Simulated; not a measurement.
O interstitial in LuSi2, calculated

Computed with a plane-wave PAW code (scalar-relativistic, PAW set soft_2): PBEsol, no spin polarisation, 420 eV cutoff, k-mesh 3×3×3.

The relaxed host crystal (no gap at this level of theory):

```cif
data_structure
_symmetry_space_group_name_H-M 'P 1'
_symmetry_Int_Tables_number 1
_cell_length_a 4.0580
_cell_length_b 4.0580
_cell_length_c 3.6882
_cell_angle_alpha 90.000
_cell_angle_beta 90.000
_cell_angle_gamma 120.000
_cell_volume 52.60
loop_
_atom_site_label
_atom_site_type_symbol
_atom_site_fract_x
_atom_site_fract_y
_atom_site_fract_z
_atom_site_occupancy
Lu1 Lu 0.00000 0.00000 0.00000 1
Si1 Si 0.33333 0.66667 0.50000 1
Si2 Si 0.66667 0.33333 0.50000 1
```

Supercell of 24 atoms, rows of the matrix [[0,0,-2],[0,-2,0],[-2,0,0]] times the cell vectors; O interstitial at (0.000, 0.500, 0.000) in fractions of the cell above. Atoms are relaxed at the host's cell, from a start shaken by 0.05 Å near the defect.

Nearest atoms to the added O: relaxed Si 1.83 Å, Si 1.83 Å, Lu 2.48 Å, Lu 2.48 Å, Lu 2.48 Å.

The largest move of an atom from its ideal place is 1.2 Å, so the cell rearranged and didn't merely relax.

```
charge  gap of the cell on the mesh (eV)
     0                              0.00
```

Formation energy of the neutral defect: -2.91 eV, taking atoms from and to the elements' standard states (no corrections for gases), so it belongs to those chemical potentials alone.

A negative value doesn't mean that the atoms enter by themselves: with the elements as reservoirs, compounds of them would form first.

Relaxed cell at charge 0:

```
LuSi2 O_i charge 0
1.0
     0.0000    0.0000   -7.3763
     4.0580   -7.0287    0.0000
    -8.1160    0.0000    0.0000
Lu Si O
8 16 1
Direct
  0.0007 0.4929 0.4862
  0.5007 0.5073 0.5151
  0.0007 0.0027 0.5059
  0.5007 0.0029 0.5063
  0.0007 0.4929 0.0161
  0.5007 0.5072 0.0017
  0.0007 0.0227 0.0162
  0.5007 0.9939 0.0016
  0.2547 0.1706 0.3384
  0.7467 0.1706 0.3384
  0.2547 0.6673 0.3384
  0.7467 0.6673 0.3384
  0.2546 0.1706 0.8417
  0.7468 0.1706 0.8416
  0.2487 0.6695 0.8394
  0.7527 0.6695 0.8394
  0.2634 0.3361 0.1728
  0.7379 0.3362 0.1728
  0.2521 0.8391 0.1788
  0.7492 0.8391 0.1787
  0.2519 0.3302 0.6698
  0.7494 0.3302 0.6699
  0.2519 0.8391 0.6698
  0.7494 0.8391 0.6698
  0.0007 0.6695 0.8396
```

Caveats: small supercell, so energies and levels can be off by tenths of an eV; one random start near the defect, so other minima are possible; the structure is a trial one, which the measured volume doesn't suit well.

Wall-clock times, where recorded: PBEsol cell relaxation (2 runs, 3 atoms), 2.9 to 3 s each; PBEsol single point (24 atoms), 5.8 s; PBEsol relaxation (25 atoms), 4.6 min. They ran on 8 threads of Arm Neoverse V2. Launch command: `dft run input.yaml --threads 8 --pin off --max-ram 14336MiB --backend cpu --events-out ev --progress --plain --runs-dir out`. Each time covers all that its run computed. The machines were shared, and the program was a development build.
